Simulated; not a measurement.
Zincblende MgS, relaxed with r2SCAN, was run in a plane-wave code under altered settings. All numbers are computed, without spin polarisation but where a row says otherwise.

```xyz
2
Lattice="0.0000 2.8309 2.8309 2.8309 0.0000 2.8309 2.8309 2.8309 0.0000" Properties=species:S:1:pos:R:3 pbc="T T T"
Mg    0.0000    0.0000    0.0000
S     1.4154    1.4154    1.4154
```

The base run's other keys:
```yaml
kpoints:
  mp_grid: { grid: [4, 4, 4] }
hamiltonian:
  xc: hse06
scf:
  occupations: { method: fixed }
  n_extra_bands: 4
```

It takes 11 iterations with 893 plane waves at 420 eV and 8 k points, and leaves a mean stress of +0.12 GPa. The gap over this mesh is 4.534 eV. It ran on 4 threads of Arm Neoverse V1, with other jobs on the host.

Outcomes, with energy and stress as changes against the base:
```csv
setting,outcome,ΔF (meV/atom),Δ mean stress (GPa),gap on the mesh (eV),iterations,wall time
"PBE hybrid, exx coeff 0.35, unscreened",converged,–,-0.5,5.955,14,3.8 s
"PBE hybrid, exx coeff 0.15, omega 0.1 1/Å",converged,–,+0.4,4.292,10,3.3 s
"PBE hybrid, exx coeff 0.3, unscreened",converged,–,-0.3,5.592,12,3.3 s
"PBE hybrid, exx coeff 0.5, omega 0.1 1/Å",converged,–,-1.1,6.318,16,3.9 s
"PBE hybrid, exx coeff 1.5, omega 0.5 1/Å",refused,–,–,–,–,0.03 s
accuracy: low,converged,0.0,0.0,4.534,11,3.9 s
```
A dash marks a value that wasn't obtained or can't be compared. Stress is positive in compression. The base took 3.5 s.

- PBE hybrid, exx coeff 0.35, unscreened. That is 35 % exact exchange, at all ranges, against HSE06's 25 % screened at 0.208 1/Å. The mean stress moves by -0.5 GPa and the gap on the mesh by +1.422 eV (to 5.955). Totals of different functionals aren't comparable.
- PBE hybrid, exx coeff 0.15, omega 0.1 1/Å. That is 15 % exact exchange, screened with ω = 0.1 1/Å, against HSE06's 25 % screened at 0.208 1/Å. The mean stress moves by +0.4 GPa and the gap on the mesh by -0.242 eV (to 4.292). Totals of different functionals aren't comparable. The program warns that on this mesh the truncation of the exchange isn't bounded, so part of the change can be an error of the mesh.
- PBE hybrid, exx coeff 0.3, unscreened. That is 30 % exact exchange, at all ranges, against HSE06's 25 % screened at 0.208 1/Å. The mean stress moves by -0.3 GPa and the gap on the mesh by +1.058 eV (to 5.592). Totals of different functionals aren't comparable.
- PBE hybrid, exx coeff 0.5, omega 0.1 1/Å. That is 50 % exact exchange, screened with ω = 0.1 1/Å, against HSE06's 25 % screened at 0.208 1/Å. The mean stress moves by -1.1 GPa and the gap on the mesh by +1.784 eV (to 6.318). Totals of different functionals aren't comparable. The program warns that on this mesh the truncation of the exchange isn't bounded, so part of the change can be an error of the mesh.
- PBE hybrid, exx coeff 1.5, omega 0.5 1/Å. The program doesn't start. Error: invalid value for `hamiltonian.xc.exx.coeff`: must be finite and in (0, 1]; got 1.5

Within 1 meV an atom, 0.1 GPa and 0.005 eV of the base stay: accuracy: low.

The stress of a hybrid is loosely converged in these runs.

The meshes of the hybrids are coarse, so their gaps aren't converged to the digits shown.
